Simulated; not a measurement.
# SrZrO3: levels at named points, part 2 of 3

Aim: the gap, band edges and levels at named points of SrZrO3.

DFT PBEsol, scalar-relativistic, plane waves, PAW. The steps go on from the part before. Steps at another level of theory say so in their titles or inputs.

### 3 The relaxation

The input, input.yaml:

```yaml
crystal:
  lattice:
    - [4.089, 0.0, 0.0]
    - [0.0, 4.089, 0.0]
    - [0.0, 0.0, 4.089]
  atoms:
    - { symbol: Sr, position: [0.5, 0.5, 0.5] }
    - { symbol: Zr, position: [0.0, 0.0, 0.0] }
    - { symbol: O, position: [0.5, 0.0, 0.0] }
    - { symbol: O, position: [0.0, 0.5, 0.0] }
    - { symbol: O, position: [0.0, 0.0, 0.5] }
basis:
  ecutwfc: 420
kpoints:
  mp_grid: { grid: [6, 6, 6] }
hamiltonian:
  xc: pbesol
scf:
  occupations: { method: gaussian, width: 0.02 }
output:
  forces: true
  stress: true
  eigenvalues: true
  write_density: true
  write_potential: true
  elf: true
  volumetric_format: npy
relax:
  adjacent_minimum: "off"
  f_tol: 0.005
  max_steps: 80
  cell: { stress_tol: 0.05 }
```

Command:

```bash
dft run input.yaml --threads 2 --pin off --max-ram 5120MiB --backend cpu --events-out ev --progress --plain --runs-dir out
```

Output:

```text
Warning: RAYON_NUM_THREADS=2 ignored (pool sized by the plan → 2); use --threads N
Engine: dft, x86_64-unknown-linux-gnu
Pseudopotentials: kind: paw
Pseudopotential: Sr, paw, valence charge 10, recommended cutoff 420 eV (normal), Sr.paw
Pseudopotential: Zr, paw, valence charge 12, recommended cutoff 420 eV (normal), Zr.paw
Pseudopotential: O, paw, valence charge 6, recommended cutoff 420 eV (normal), O.paw
Functional definition: PBEsol
  exchange = pbesol_x
  correlation = pbesol_c
Crystal: 5 atoms, lattice volume = 68.368 Å³
Basis set: ecut = 420 eV, 1357 PW (Γ), exchange–correlation on 60×60×60 points (8 copies of the dense FFT grid, shifted against one another)
Bands: 25, of which v1, the nominal top of the filled ones, is band 20 counted from 1 (19 counted from 0)
Symmetry: 48 space group operations
Space group: Pm-3m (ITA 221), of the structure as read, at distance tolerance 4.1e-5 Å
k-points: 20 of 216
Non-local potential: Sr, projectors of the file, l = 0: 3, l = 1: 2, l = 2: 2
Non-local potential: Zr, projectors of the file, l = 0: 3, l = 1: 2, l = 2: 2, l = 3: 2
Non-local potential: O, projectors of the file, l = 0: 2, l = 1: 2, l = 2: 1
PAW form: soft (Blöchl's): semilocal exchange-correlation on the pseudo side does not see the compensation charge
PAW frozen core: Sr, regenerated for the run's functional, and the local potential with it (the file was generated under x = pbe(κ = 0.804, μ = 0.2195149727645171), c = pbe(β = 0.06672455060314922))
PAW frozen core: Zr, regenerated for the run's functional, and the local potential with it (the file was generated under x = pbe(κ = 0.804, μ = 0.2195149727645171), c = pbe(β = 0.06672455060314922))
PAW frozen core: O, regenerated for the run's functional, and the local potential with it (the file was generated under x = pbe(κ = 0.804, μ = 0.2195149727645171), c = pbe(β = 0.06672455060314922))
PAW one-centre angular grid: Sr, 110 points (default); XC on 64 Gauss nodes
PAW one-centre angular grid: Zr, 590 points (default); XC on 64 Gauss nodes
PAW one-centre angular grid: O, 110 points (default); XC on 64 Gauss nodes
Initial density: superposition of atomic densities (neutral atoms: chi_scale 0, normalization atom), corrected by the library's trained network
Initial wavefunctions: pseudopotential atomic-orbital guess
Functional: x = pbesol(κ = 0.804, μ = 0.12345679012345678), c = pbesol(β = 0.046)
SCF iter   1: F=—  HF=-9312.307939 eV  |F-HF|=—  |Δ(HF+E_count)|=         —  Δρ=1.55e-2  dr2=1.38e-1  ethr=1.77e-3  ⟨swp⟩=8.4  Hψ=2827  notcnv=0
preconditioner: auto → Resta (q_TF=auto, 2.495 Å⁻¹)  ε∞=3.7  [insulator: Δε(μ)=3.120 eV  Ē_g=16.314 eV  σ=0.020 eV  W_gap=1.00  n_scr=18 (ndim 8)  ℏωp=26.9 eV  f_vac=0.001  D(μ)=0.00/eV (n_scr^D=0)  ε∞_Penn≈3.7]
SCF iter   2: F=—  HF=-9312.273967 eV  |F-HF|=—  |Δ(HF+E_count)|=   3.40e-2  Δρ=3.78e-3  dr2=5.43e-3  ethr=3.44e-4  ⟨swp⟩=2.2  Hψ=957  notcnv=0  defer=20
SCF iter   3: F=—  HF=-9312.272808 eV  |F-HF|=—  |Δ(HF+E_count)|=   1.16e-3  Δρ=1.16e-3  dr2=7.38e-4  ethr=1.36e-5  ⟨swp⟩=2.1  Hψ=849  notcnv=0  defer=20
SCF iter   4: F=—  HF=-9312.272758 eV  |F-HF|=—  |Δ(HF+E_count)|=   5.02e-5  Δρ=3.22e-4  dr2=3.48e-5  ethr=1.84e-6  ⟨swp⟩=2.6  Hψ=912  notcnv=0  defer=20
SCF iter   5: F=—  HF=-9312.272728 eV  |F-HF|=—  |Δ(HF+E_count)|=   3.02e-5  Δρ=4.64e-5  dr2=7.56e-7  ethr=8.71e-8  ⟨swp⟩=2.0  Hψ=702  notcnv=0  defer=20
SCF iter   6: F=-9312.272729 eV  HF=-9312.272729 eV  |F-HF|=6.05e-8  |Δ(HF+E_count)|=   9.62e-7  Δρ=8.85e-6  dr2=3.48e-8  ethr=2.50e-10  ⟨swp⟩=15.2  Hψ=4093  notcnv=0
SCF 1 converged in 6 iterations: F = -9312.272729 eV  dr2 = 3.48e-8
relax step   1: F+E_penalty+E_count = -9312.27272885 eV  Δ(F+E_penalty+E_count) = +0.000e0 eV  max|allowed force component| = 8.846e-29 eV/Å  Δτ_max = 0.0000 Å  P = +5.244 GPa  Ω = 68.368 Å³  (6 SCF iters, dr2 threshold 1.00e-7 eV, accepted)
Crystal: 5 atoms, lattice volume = 71.093 Å³
Initial density: handed on by an earlier stage of this run
Initial wavefunctions: those handed on with the density
iter 1 solved again at ethr=2.43e-5 eV; its pass at ethr=3.10e-3 eV (dr2=9.71e-3 eV) is discarded
SCF iter   1: F=—  HF=-9312.293775 eV  |F-HF|=—  |Δ(HF+E_count)|=         —  Δρ=4.18e-3  dr2=9.45e-3  ethr=2.43e-5  ⟨swp⟩=1.8  Hψ=2830  notcnv=0
preconditioner: auto → Resta (q_TF=auto, 2.479 Å⁻¹)  ε∞=3.7  [insulator: Δε(μ)=3.293 eV  Ē_g=16.207 eV  σ=0.020 eV  W_gap=1.00  n_scr=18 (ndim 8)  ℏωp=26.4 eV  f_vac=0.003  D(μ)=0.00/eV (n_scr^D=0)  ε∞_Penn≈3.7]
SCF iter   2: F=—  HF=-9312.291245 eV  |F-HF|=—  |Δ(HF+E_count)|=   2.53e-3  Δρ=1.59e-3  dr2=1.69e-3  ethr=2.36e-5  ⟨swp⟩=2.2  Hψ=816  notcnv=0
SCF iter   3: F=—  HF=-9312.290871 eV  |F-HF|=—  |Δ(HF+E_count)|=   3.74e-4  Δρ=7.95e-4  dr2=3.77e-4  ethr=4.22e-6  ⟨swp⟩=2.1  Hψ=766  notcnv=0
SCF iter   4: F=—  HF=-9312.290823 eV  |F-HF|=—  |Δ(HF+E_count)|=   4.83e-5  Δρ=1.72e-4  dr2=1.51e-5  ethr=9.43e-7  ⟨swp⟩=2.0  Hψ=786  notcnv=0
SCF iter   5: F=-9312.290835 eV  HF=-9312.290835 eV  |F-HF|=4.35e-7  |Δ(HF+E_count)|=   1.19e-5  Δρ=2.48e-5  dr2=3.53e-7  ethr=1.25e-9  ⟨swp⟩=10.1  Hψ=4452  notcnv=0
SCF 2 converged in 5 iterations: F = -9312.290835 eV  dr2 = 3.53e-7
relax step   2: F+E_penalty+E_count = -9312.29083542 eV  Δ(F+E_penalty+E_count) = -1.811e-2 eV  max|allowed force component| = 2.524e-30 eV/Å  Δτ_max = 0.0000 Å  P = -1.756 GPa  Ω = 71.093 Å³  energy of the carried Pulay correction = -9.678e-3 eV  (5 SCF iters, dr2 threshold 5.00e-7 eV, accepted)
Crystal: 5 atoms, lattice volume = 70.389 Å³
iter 1 solved again at ethr=1.71e-6 eV; its pass at ethr=3.10e-3 eV (dr2=6.86e-4 eV) is discarded
SCF iter   1: F=—  HF=-9312.297537 eV  |F-HF|=—  |Δ(HF+E_count)|=         —  Δρ=1.02e-3  dr2=5.35e-4  ethr=1.71e-6  ⟨swp⟩=2.0  Hψ=2784  notcnv=0
preconditioner: auto → Resta (q_TF=auto, 2.483 Å⁻¹)  ε∞=3.7  [insulator: Δε(μ)=3.305 eV  Ē_g=16.267 eV  σ=0.020 eV  W_gap=1.00  n_scr=18 (ndim 8)  ℏωp=26.6 eV  f_vac=0.000  D(μ)=0.00/eV (n_scr^D=0)  ε∞_Penn≈3.7]
SCF iter   2: F=—  HF=-9312.297388 eV  |F-HF|=—  |Δ(HF+E_count)|=   1.50e-4  Δρ=3.92e-4  dr2=9.75e-5  ethr=1.34e-6  ⟨swp⟩=2.0  Hψ=731  notcnv=0
SCF iter   3: F=—  HF=-9312.297349 eV  |F-HF|=—  |Δ(HF+E_count)|=   3.89e-5  Δρ=1.96e-4  dr2=2.13e-5  ethr=2.44e-7  ⟨swp⟩=2.6  Hψ=874  notcnv=0
SCF iter   4: F=—  HF=-9312.297346 eV  |F-HF|=—  |Δ(HF+E_count)|=   3.07e-6  Δρ=4.17e-5  dr2=8.39e-7  ethr=5.33e-8  ⟨swp⟩=2.0  Hψ=777  notcnv=0
SCF iter   5: F=-9312.297346 eV  HF=-9312.297346 eV  |F-HF|=2.09e-8  |Δ(HF+E_count)|=   5.57e-7  Δρ=5.89e-6  dr2=1.80e-8  ethr=1.25e-9  ⟨swp⟩=10.8  Hψ=3970  notcnv=0
SCF 3 converged in 5 iterations: F = -9312.297346 eV  dr2 = 1.80e-8
relax step   3: F+E_penalty+E_count = -9312.29734623 eV  Δ(F+E_penalty+E_count) = -6.511e-3 eV  max|allowed force component| = 6.829e-30 eV/Å  Δτ_max = 0.0000 Å  P = -0.073 GPa  Ω = 70.389 Å³  energy of the carried Pulay correction = -7.215e-3 eV  (5 SCF iters, dr2 threshold 5.00e-7 eV, accepted)
Crystal: 5 atoms, lattice volume = 70.359 Å³
iter 1 solved again at ethr=3.69e-9 eV; its pass at ethr=3.10e-3 eV (dr2=1.47e-6 eV) is discarded
SCF iter   1: F=—  HF=-9312.297474 eV  |F-HF|=—  |Δ(HF+E_count)|=         —  Δρ=4.52e-5  dr2=1.17e-6  ethr=3.69e-9  ⟨swp⟩=2.0  Hψ=2696  notcnv=0
preconditioner: auto → Resta (q_TF=auto, 2.483 Å⁻¹)  ε∞=3.7  [insulator: Δε(μ)=3.308 eV  Ē_g=16.267 eV  σ=0.020 eV  W_gap=1.00  n_scr=18 (ndim 8)  ℏωp=26.6 eV  f_vac=0.000  D(μ)=0.00/eV (n_scr^D=0)  ε∞_Penn≈3.7]
SCF iter   2: F=—  HF=-9312.297460 eV  |F-HF|=—  |Δ(HF+E_count)|=   1.39e-5  Δρ=1.83e-5  dr2=2.30e-7  ethr=2.94e-9  ⟨swp⟩=2.0  Hψ=900  notcnv=0
SCF iter   3: F=—  HF=-9312.297460 eV  |F-HF|=—  |Δ(HF+E_count)|=   2.01e-8  Δρ=9.18e-6  dr2=5.62e-8  ethr=5.76e-10  ⟨swp⟩=2.7  Hψ=888  notcnv=0
SCF iter   4: F=-9312.297460 eV  HF=-9312.297460 eV  |F-HF|=2.83e-9  |Δ(HF+E_count)|=   4.48e-9  Δρ=2.37e-6  dr2=2.96e-9  ethr=3.37e-11  ⟨swp⟩=6.5  Hψ=3258  notcnv=0
SCF 4 converged in 4 iterations: F = -9312.297460 eV  dr2 = 2.96e-9
relax step   4: F+E_penalty+E_count = -9312.29746000 eV  Δ(F+E_penalty+E_count) = -1.138e-4 eV  max|allowed force component| = 1.867e-30 eV/Å  Δτ_max = 0.0000 Å  P = +0.001 GPa  Ω = 70.359 Å³  energy of the carried Pulay correction = -7.108e-3 eV  (4 SCF iters, dr2 threshold 1.35e-8 eV, accepted)
Initial wavefunctions: pseudopotential atomic-orbital guess (no wavefunctions were taken with the density)
iter 1 solved again at ethr=1.86e-6 eV; its pass at ethr=3.10e-3 eV (dr2=7.46e-4 eV) is discarded
SCF iter   1: F=—  HF=-9312.306331 eV  |F-HF|=—  |Δ(HF+E_count)|=         —  Δρ=2.90e-4  dr2=8.13e-6  ethr=1.86e-6  ⟨swp⟩=3.0  Hψ=4046  notcnv=0
SCF iter   2: F=—  HF=-9312.306360 eV  |F-HF|=—  |Δ(HF+E_count)|=   2.86e-5  Δρ=1.40e-4  dr2=2.52e-6  ethr=2.03e-8  ⟨swp⟩=2.0  Hψ=878  notcnv=0
SCF iter   3: F=—  HF=-9312.306372 eV  |F-HF|=—  |Δ(HF+E_count)|=   1.25e-5  Δρ=6.30e-5  dr2=3.08e-7  ethr=6.31e-9  ⟨swp⟩=2.0  Hψ=648  notcnv=0
SCF iter   4: F=—  HF=-9312.306374 eV  |F-HF|=—  |Δ(HF+E_count)|=   2.34e-6  Δρ=2.36e-6  dr2=1.23e-9  ethr=7.69e-10  ⟨swp⟩=2.0  Hψ=792  notcnv=0
SCF iter   5: F=-9312.306374 eV  HF=-9312.306374 eV  |F-HF|=1.82e-11  |Δ(HF+E_count)|=   1.17e-9  Δρ=3.56e-7  dr2=3.78e-11  ethr=1.00e-12  ⟨swp⟩=6.0  Hψ=3141  notcnv=0
SCF 5 converged in 5 iterations: F = -9312.306374 eV  dr2 = 3.78e-11
relax step   5: F+E_penalty+E_count = -9312.30637441 eV  Δ(F+E_penalty+E_count) = -8.914e-3 eV  max|allowed force component| = 6.942e-30 eV/Å  Δτ_max = 0.0000 Å  P = +0.191 GPa  Ω = 70.359 Å³  stress off target by 1.91e-1 GPa  SCF on the basis re-selected at this cell (its energy is not comparable with the rows above)  (5 SCF iters)
basis re-selected at this cell: Δ(F+E_penalty+E_count) = -8.914e-3 eV, ΔP = +0.190 GPa vs the last step (what re-selecting the basis moved, of the pressure what is left beyond the Pulay correction that the steps carried, after the strain that the cell walked since its last selection, with what the two solves' SCF thresholds leave and, on support functions, any second-order correction that the steps lacked; it is no measure of the basis error at this ecutwfc). This SCF's stress stands 1.91e-1 GPa from its target on what of the cell is left free (relax.cell.stress_tol is 5.00e-2 GPa) and its largest allowed force component is 6.94e-30 eV/Å (relax.f_tol is 5.00e-3 eV/Å): not within both, so this SCF does not close the relaxation
Crystal: 5 atoms, lattice volume = 70.437 Å³
iter 1 solved again at ethr=2.30e-8 eV; its pass at ethr=3.10e-3 eV (dr2=9.20e-6 eV) is discarded
SCF iter   1: F=—  HF=-9312.306168 eV  |F-HF|=—  |Δ(HF+E_count)|=         —  Δρ=1.15e-4  dr2=6.91e-6  ethr=2.30e-8  ⟨swp⟩=2.0  Hψ=2681  notcnv=0
preconditioner: auto → Resta (q_TF=auto, 2.483 Å⁻¹)  ε∞=3.7  [insulator: Δε(μ)=3.306 eV  Ē_g=16.261 eV  σ=0.020 eV  W_gap=1.00  n_scr=18 (ndim 8)  ℏωp=26.5 eV  f_vac=0.000  D(μ)=0.00/eV (n_scr^D=0)  ε∞_Penn≈3.7]
SCF iter   2: F=—  HF=-9312.306158 eV  |F-HF|=—  |Δ(HF+E_count)|=   9.98e-6  Δρ=4.35e-5  dr2=1.27e-6  ethr=1.73e-8  ⟨swp⟩=2.0  Hψ=804  notcnv=0
SCF iter   3: F=—  HF=-9312.306157 eV  |F-HF|=—  |Δ(HF+E_count)|=   2.91e-7  Δρ=2.17e-5  dr2=2.77e-7  ethr=3.17e-9  ⟨swp⟩=2.5  Hψ=836  notcnv=0
SCF iter   4: F=-9312.306157 eV  HF=-9312.306157 eV  |F-HF|=7.63e-9  |Δ(HF+E_count)|=   3.14e-8  Δρ=4.81e-6  dr2=1.17e-8  ethr=2.28e-10  ⟨swp⟩=9.2  Hψ=3354  notcnv=0
SCF 6 converged in 4 iterations: F = -9312.306157 eV  dr2 = 1.17e-8
relax step   6: F+E_penalty+E_count = -9312.30615733 eV  Δ(F+E_penalty+E_count) = +2.171e-4 eV  max|allowed force component| = 2.393e-30 eV/Å  Δτ_max = 0.0000 Å  P = +0.005 GPa  Ω = 70.437 Å³  energy of the carried Pulay correction = -2.648e-4 eV  (4 SCF iters, dr2 threshold 9.12e-8 eV, accepted)
iter 1 solved again at ethr=1.69e-6 eV; its pass at ethr=3.10e-3 eV (dr2=6.74e-4 eV) is discarded
SCF iter   1: F=—  HF=-9312.306346 eV  |F-HF|=—  |Δ(HF+E_count)|=         —  Δρ=1.09e-5  dr2=2.90e-8  ethr=1.69e-6  ⟨swp⟩=3.0  Hψ=4063  notcnv=0
eigensolver tolerance schedule: the retry pair's looser diagonalisation over-reported the residual by 23286.57 of it (diagonalisation noise at an unbounded share of the residual, at the tolerance the schedule requests for it); recorded, not acted on — ethr = c·dr2/N_el stays at c = 1.0e-1
preconditioner: auto → Resta (q_TF=auto, 2.483 Å⁻¹)  ε∞=3.7  [insulator: Δε(μ)=3.305 eV  Ē_g=16.261 eV  σ=0.020 eV  W_gap=1.00  n_scr=18 (ndim 8)  ℏωp=26.5 eV  f_vac=0.000  D(μ)=0.00/eV (n_scr^D=0)  ε∞_Penn≈3.7]
SCF iter   2: F=—  HF=-9312.306335 eV  |F-HF|=—  |Δ(HF+E_count)|=   1.13e-5  Δρ=5.82e-6  dr2=7.30e-9  ethr=7.24e-11  ⟨swp⟩=4.0  Hψ=1425  notcnv=0
SCF iter   3: F=—  HF=-9312.306335 eV  |F-HF|=—  |Δ(HF+E_count)|=   4.94e-9  Δρ=2.89e-6  dr2=2.91e-9  ethr=1.82e-11  ⟨swp⟩=2.0  Hψ=663  notcnv=0
SCF iter   4: F=—  HF=-9312.306335 eV  |F-HF|=—  |Δ(HF+E_count)|=   2.21e-9  Δρ=1.23e-6  dr2=6.97e-10  ethr=7.27e-12  ⟨swp⟩=2.0  Hψ=767  notcnv=0
SCF iter   5: F=-9312.306335 eV  HF=-9312.306335 eV  |F-HF|=3.09e-11  |Δ(HF+E_count)|=  1.80e-10  Δρ=3.23e-7  dr2=3.20e-11  ethr=1.00e-12  ⟨swp⟩=5.2  Hψ=2831  notcnv=0
SCF 7 converged in 5 iterations: F = -9312.306335 eV  dr2 = 3.20e-11
relax step   7: F+E_penalty+E_count = -9312.30633473 eV  Δ(F+E_penalty+E_count) = -1.774e-4 eV  max|allowed force component| = 7.034e-30 eV/Å  Δτ_max = 0.0000 Å  P = +0.008 GPa  Ω = 70.437 Å³  stress off target by 8.21e-3 GPa  SCF on the basis re-selected at this cell (its energy is not comparable with the rows above)  (5 SCF iters)
basis re-selected at this cell: Δ(F+E_penalty+E_count) = -1.774e-4 eV, ΔP = +0.003 GPa vs the last step (what re-selecting the basis moved, of the pressure what is left beyond the Pulay correction that the steps carried, after the strain that the cell walked since its last selection, with what the two solves' SCF thresholds leave and, on support functions, any second-order correction that the steps lacked; it is no measure of the basis error at this ecutwfc). This SCF's stress stands 8.21e-3 GPa from its target on what of the cell is left free (relax.cell.stress_tol is 5.00e-2 GPa) and its largest allowed force component is 7.03e-30 eV/Å (relax.f_tol is 5.00e-3 eV/Å): within both
SCF converged after 5 iterations
Free energy (F): -9312.306335 eV
Harris-Foulkes:  -9312.306335 eV  (|F-HF|=3.09e-11)
Internal energy: -9312.306335 eV  (E = F + TS)
E sigma→0 (E₀):  -9312.306335 eV
Fermi energy:    10.701955 eV
--- Per-component energies (eV) ---
  E_band       = -169.432566
  E_kinetic    = 1107.591418
  E_local      = -2276.867657  (includes V_loc(G=0)·N_el)
  E_nonlocal   = 424.532595
  E_hartree    = 720.300599
  E_xc         = -554.344649
  E_vxc        = -637.109599  (∫ρ·V_xc dr)
  E_paw        = -6000.040611  (= ΣΔE_a)
  E_vpaw       = -228.188110  (= ΣTr[D̂ρ^β])
  E_aug_tail   = 0.007451  (compensation charges beyond the density's cutoff)
  E_ewald      = -2733.891411
  E_core_change = 0.405932  (= ΣΔE_core)
  E_smearing   = -0.000000  (= −TS)
  E_closure    = 0.000000  (closes the sum)
  Σ components = -9312.306335   (vs F -9312.306335, Δ=0.00e0)
--- Forces (eV/Å), atoms counted from 1 ---
  atom   1  Sr     0.00000000     0.00000000     0.00000000
  atom   2  Zr     0.00000000     0.00000000     0.00000000
  atom   3  O      0.00000000    -0.00000000     0.00000000
  atom   4  O      0.00000000     0.00000000     0.00000000
  atom   5  O      0.00000000    -0.00000000     0.00000000
  max |Σ_I F_I| component: 1.48e-29 eV/Å
--- Stress (GPa, compression-positive) ---
        0.008209      -0.000000      -0.000000
       -0.000000       0.008209       0.000000
       -0.000000       0.000000       0.008209
  P = ⅓ Tr σ = 0.0082 GPa (0.082 kbar)
--- Band table (eV; the first three rows and the last of 20) ---
  k-point 0: bands = ["-37.5914", "-24.1847", "-15.8630", "-15.8630", "-15.8630", "-7.4891", "-7.0843", "-7.0843", "-6.1587", "-6.1587", "-6.1587", "7.2421", "7.2421", "7.2421", "8.0167", "8.0167", "8.0167", "8.7819", "8.7819", "8.7819", "12.3546", "12.3546", "12.3546", "13.5632", "13.9714"]
  k-point 1: bands = ["-37.5904", "-24.1826", "-15.9428", "-15.8607", "-15.8607", "-7.5468", "-7.0781", "-6.8835", "-6.1547", "-6.1547", "-6.0057", "6.9010", "7.1745", "7.1745", "7.7581", "7.7581", "7.8312", "7.9659", "8.7209", "8.7209", "12.4515", "12.9813", "12.9813", "14.1204", "14.3611"]
  k-point 2: bands = ["-37.5884", "-24.1785", "-16.0940", "-15.8561", "-15.8561", "-7.7395", "-7.0655", "-6.2990", "-6.1468", "-6.1468", "-5.7671", "5.8519", "7.0313", "7.0313", "7.0698", "7.3341", "7.3341", "7.5046", "8.6596", "8.6596", "12.6731", "14.2451", "14.2451", "14.9816", "15.1761"]
  k-point 19: bands = ["-37.5793", "-24.1580", "-16.1515", "-16.1515", "-16.1515", "-6.3153", "-6.3153", "-6.3153", "-5.9473", "-5.9473", "-5.9473", "5.1266", "5.1266", "5.5141", "5.5388", "5.5388", "5.5388", "9.0493", "9.0493", "9.0493", "15.1648", "15.1648", "15.1648", "16.4139", "16.4139"]
--- Relaxed structure (5 steps of the walk, 5 accepted, 2 SCFs on fresh bases) ---
  F+E_penalty+E_count = -9312.30633473 eV   max|allowed force component| = 7.034e-30 eV/Å   (the final SCF, on the basis selected at the relaxed cell)
  cell:  # Å, volume = 70.4368 Å³
    - [4.12984041944, 2.1185229388259594e-33, -5.135813185032629e-34]
    - [2.1185229388259594e-33, 4.12984041944, -5.296307347064899e-34]
    - [-5.135813185032629e-34, -5.296307347064899e-34, 4.12984041944]
  atoms:
    - { symbol: Sr, position: [0.5, 0.5, 0.5] }
    - { symbol: Zr, position: [-4.83562747917821e-34, 4.396024981073265e-35, 2.512014274899347e-35] }
    - { symbol: O, position: [0.5, 4.3960249810750973e-35, -1.004805709959654e-34] }
    - { symbol: O, position: [-2.951616773006633e-34, 0.5, -3.7680214123476834e-35] }
    - { symbol: O, position: [-1.69560963555687e-34, -1.8840107061733638e-35, 0.5] }
```

Wall time 18 s (2 threads of Intel Xeon at 2.10GHz (Emerald Rapids), shared host); peak memory 0.4 GiB.

Step by step:

```
step  E - E(step 1) (eV/cell)  largest force component (eV/Å)  pressure (GPa)  volume (Å³)
   1                   0.0000                          0.0000            5.24        68.37
   2                  -0.0181                          0.0000           -1.76        71.09
   3                  -0.0246                          0.0000           -0.07        70.39
   4                  -0.0247                          0.0000            0.00        70.36
   5                  -0.0336                          0.0000            0.19        70.36
   6                  -0.0334                          0.0000            0.01        70.44
   7                  -0.0336                          0.0000            0.01        70.44
```

Step 1 is the start. Steps 5, 7 each repeat the geometry before them on a plane-wave basis chosen anew, so the energy can jump there without any move.

|  | before | after | change |
| --- | --- | --- | --- |
| a (Å) | 4.089 | 4.130 | +1.0 % |
| b (Å) | 4.089 | 4.130 | +1.0 % |
| c (Å) | 4.089 | 4.130 | +1.0 % |
| volume (Å³/atom) | 13.67 | 14.09 | +3.0 % |
| shortest distance (Å) | 2.045 | 2.065 | +1.0 % |
| space group (0.01 Å) | Pm-3m | Pm-3m | same |

The run keeps the 48 symmetry operations of the start, so it could not have lowered the symmetry.

Density in a lattice plane of the grid's cell (edges 4.13 and 4.13 Å, at 0.000 of the third edge), which holds Zr and O.

Ten even steps from ' ' (0.03 e/Å³) to '@' (7.48 e/Å³):
```
==++++==::..    ..--++##%%##++--..    ..::==++++
++++==--....    ..::--==++==--::..    ....--==++
----::....        ....::::::....        ....::--
......                                      ....
..                                              
....                                          ..
::::....                                  ....::
++++--::..                              ..::--++
%%##++--..                              ..--++##
@@%%**--..                              ..--**%%
%%##++--..                              ..--++##
++++--::..                              ..::--++
::::....                                  ....::
....                                          ..
..                                              
......                                      ....
----::....        ....::::::....        ....::--
++++==--....    ..::--==++==--::..    ....--==++
==++++==::..    ..--++##%%##++--..    ..::==++++
--==++==--........==##@@@@@@##==........--==++==
```
Columns run along the first of these edges and rows up along the second, over one cell in 24 and 20 even steps from the bottom left corner. Atoms in the plane (fractional): Zr at (1.00, 0.00), O at (0.50, 1.00), O at (1.00, 0.50).

ELF in the same plane.

Values, 12 rows by 12 columns:
```
0.53 0.75 0.66 0.22 0.73 0.79 0.66 0.79 0.73 0.22 0.66 0.75
0.73 0.66 0.33 0.12 0.54 0.77 0.80 0.77 0.54 0.12 0.33 0.66
0.28 0.22 0.12 0.08 0.21 0.49 0.58 0.49 0.21 0.08 0.12 0.22
0.78 0.73 0.54 0.21 0.07 0.11 0.16 0.11 0.07 0.21 0.54 0.73
0.66 0.79 0.77 0.49 0.11 0.03 0.03 0.03 0.11 0.49 0.77 0.79
0.27 0.66 0.80 0.58 0.16 0.03 0.02 0.03 0.16 0.58 0.80 0.66
0.66 0.79 0.77 0.49 0.11 0.03 0.03 0.03 0.11 0.49 0.77 0.79
0.78 0.73 0.54 0.21 0.07 0.11 0.16 0.11 0.07 0.21 0.54 0.73
0.28 0.22 0.12 0.08 0.21 0.49 0.58 0.49 0.21 0.08 0.12 0.22
0.73 0.66 0.33 0.12 0.54 0.77 0.80 0.77 0.54 0.12 0.33 0.66
0.53 0.75 0.66 0.22 0.73 0.79 0.66 0.79 0.73 0.22 0.66 0.75
0.00 0.53 0.73 0.28 0.78 0.66 0.27 0.66 0.78 0.28 0.73 0.53
```
Columns run along the first of these edges and rows up along the second, over one cell in 12 and 12 even steps from the bottom left corner. Atoms in the plane (fractional): Zr at (1.00, 0.00), O at (0.50, 1.00), O at (1.00, 0.50).

Both are smooth fields of the valence electrons: close to the nuclei they are not physical.

Maxima of ELF outside the ion cores: 0.83 in the shell around O, 0.6 Å from O.

[end of part 2 of 3]
